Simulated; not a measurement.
GaAsSe3: computed properties

Computed with an electronic-structure code, DFT PBE, scalar-relativistic, plane waves, PAW.

Settings: cutoff 420 eV, Γ-centred mesh 8×8×6 on the computed 5-atom cell, Gaussian smearing of 0.10 eV; no spin polarisation.

The structure is relaxed at this level of theory with its symmetry kept, and needn't be the ground state of this composition.

```
Ga As Se
1.0
     5.11418    0.00000    0.00000
     0.00000    5.11418    0.00000
     0.00000    0.00000    6.31942
Ga As Se
1 1 3
Direct
  0.50000 0.50000 0.88371
  0.00000 0.00000 0.01134
  0.00000 0.00000 0.36113
  0.50000 0.00000 0.84391
  0.00000 0.50000 0.84391
```

| Item | Value |
| --- | --- |
| Space group | P4mm (No. 99) |
| Volume per atom | 33.06 Å³ |
| Formation energy from the elements' standard states (uncorrected) | +0.040 eV/atom |
| Kohn–Sham band gap | none (metal) |
| Density of states at the Fermi level | 2.4 states/eV per cell |
| Orbital (Löwdin) character within 0.5 eV of the Fermi level | Se 4p 85 % |
| Bader charge by site (e) | Ga (1 in the cell) 0.83, As (1 in the cell) 0.51, Se (1 in the cell) -0.39, Se (2 in the cell) -0.48 |

The cell holds layers, chains or molecules and no dispersion correction was added, so their binding is poorly described.

Another cell of GaAsSe3 relaxed alike, in P6_3/mmc, lies 162 meV/atom lower, so this cell isn't the stable form at this level.

The cell was found from a structure generator's guess, not taken from experiment. Löwdin shares on free-atom orbitals overweight diffuse shells.

Wall time of the runs, where recorded: PBE single point (5 atoms), 6.2 min; PBE cell relaxation (2 runs, 5 to 10 atoms), 3 to 15 min each. They ran on one thread of Arm Neoverse N1. Launch command: `dft run input.yaml --threads 1 --pin off --max-ram 2560MiB --backend cpu --events-out ev --progress --plain --runs-dir out`. Each time covers all that its run computed. The hosts were shared, so the times are rough. The program was a development build.
